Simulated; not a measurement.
Level of theory: DFT PBE, scalar-relativistic, plane waves, PAW. All cells share a 420 eV cutoff and Γ-centred k meshes spaced at most about 0.3 Å⁻¹ (about 0.25 or finer for metals, 2π included). No spin polarisation.

All energies are static (0 K, no zero-point motion).

Two forms of MgH were relaxed alike.

1.

```yaml
crystal:
  lattice:
    - [6.90886, 0.00000, 0.00000]
    - [0.00000, 3.11401, 0.00000]
    - [0.00000, 0.00000, 4.79274]
  atoms:
    - { symbol: Mg, position: [0.10619, 0.75000, 0.23336] }
    - { symbol: Mg, position: [0.89381, 0.25000, 0.76664] }
    - { symbol: Mg, position: [0.39381, 0.25000, 0.73336] }
    - { symbol: Mg, position: [0.60619, 0.75000, 0.26664] }
    - { symbol: H, position: [0.85962, 0.75000, 0.49725] }
    - { symbol: H, position: [0.14038, 0.25000, 0.50275] }
    - { symbol: H, position: [0.64038, 0.25000, 0.99725] }
    - { symbol: H, position: [0.35962, 0.75000, 0.00275] }
```

2.

```yaml
crystal:
  lattice:
    - [3.35809, 0.00000, 0.00000]
    - [0.00000, 3.35809, 0.00000]
    - [0.00000, 0.00000, 4.51890]
  atoms:
    - { symbol: Mg, position: [0.00000, 0.50000, 0.00000] }
    - { symbol: Mg, position: [0.50000, 0.00000, 0.50000] }
    - { symbol: H, position: [0.50000, 0.50000, 0.25000] }
    - { symbol: H, position: [0.50000, 0.50000, 0.75000] }
```

Question: Which would you expect to be lower, and how large is the difference?

Answer: Cell 2 is lower, by 7 meV/atom. Cell 1 has space group Pnma (No. 62), 12.9 Å³/atom and no gap on its mesh; cell 2 has the cooperite type, space group P4_2/mmc (No. 131), 12.7 Å³/atom and no gap. Counting H atoms around Mg (those within 1.25 times the shortest such distance or 1.15 times the sum of covalent radii), cell 1 and cell 2 both have Mg 4. Both come from invented guesses.

For metals, differences of a few meV/atom aren't resolved. With hydrogen, zero-point motion can shift such differences by 10 meV/atom or more. Cells relaxed within their symmetry can be saddle points.
